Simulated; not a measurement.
The elements of this relaxed trial crystal are hidden behind letters.

```
lattice vectors (Å)
  -1.5659    1.5659    6.6701
   1.5659   -1.5659    6.6701
   1.5659    1.5659   -6.6701
fractional positions
X 0.8326 0.8326 0.0000
X 0.1674 0.1674 0.0000
Z 0.5000 0.5000 0.0000
Q 0.6513 0.6513 0.0000
Q 0.0000 0.0000 0.0000
Q 0.3487 0.3487 0.0000
```

Theory: DFT PBE, scalar-relativistic, plane waves, PAW. The final run on the 6-atom cell used 420 eV, a Γ-centred 16×16×16 mesh, 0.10 eV smearing and no spin polarisation.

* Space group: I4/mmm (No. 139)
* Conventional cell: a = 3.132 Å, c = 13.340 Å
* Volume per atom: 10.90 Å³
* Density: 10.81 g/cm³
* Energy over the elements: −1.36 eV/atom
* Gap on the 16×16×16 mesh of the 6-atom cell: 0 eV (a metal)

Energies are uncorrected and count from the elements' standard states at the same level.

Question: X is a d-block element of period 6, Z is a p-block element of period 3 and Q is a p-block element of period 2. Which elements are they?

Answer: X = Hf, Z = Al, Q = N, so the formula is Hf2AlN3. Density times volume gives a mean mass of 10.81 × 10.90/1.6605 = 71.0 u per atom, and this set has 71.0 u. Around Hf lie 5 N at 2.22–2.23 Å, 1 N at 2.42 Å, 8 Hf at 3.12–3.13 Å and 4 Al at 3.15 Å; Al has 2 N at 2.02 Å, 4 N at 2.21 Å, 4 Al at 3.13 Å and 8 Hf at 3.15 Å; around N on a site of symmetry 4mm lie 1 Al at 2.02 Å, 4 Hf at 2.22 Å and 1 Hf at 2.42 Å; 1 more site not described. Other sets within the hints have nearly the same mass, so mass alone doesn't settle it; this one was computed.

Spin–orbit coupling, which can matter for Hf, is left out. Symmetry constrained the relaxation, so the result can be a saddle point. Another cell of Hf2AlN3 relaxed alike, in P-3m1, lies 17 meV/atom lower, so this cell isn't the stable form at this level.

Wall time of the runs with 6 atoms in the input, where recorded: PBE single point, 17 s; PBE cell relaxation (3 runs), 64 s to 5.2 min each. They ran on one thread of Intel Xeon Platinum 8259CL (Skylake/Cascade Lake). Launch command: `dft run input.yaml --threads 1 --pin off --max-ram 2560MiB --backend cpu --events-out ev --progress --plain --runs-dir out`. This isn't a like-for-like benchmark. The hosts were shared with other jobs. The program was a development build.
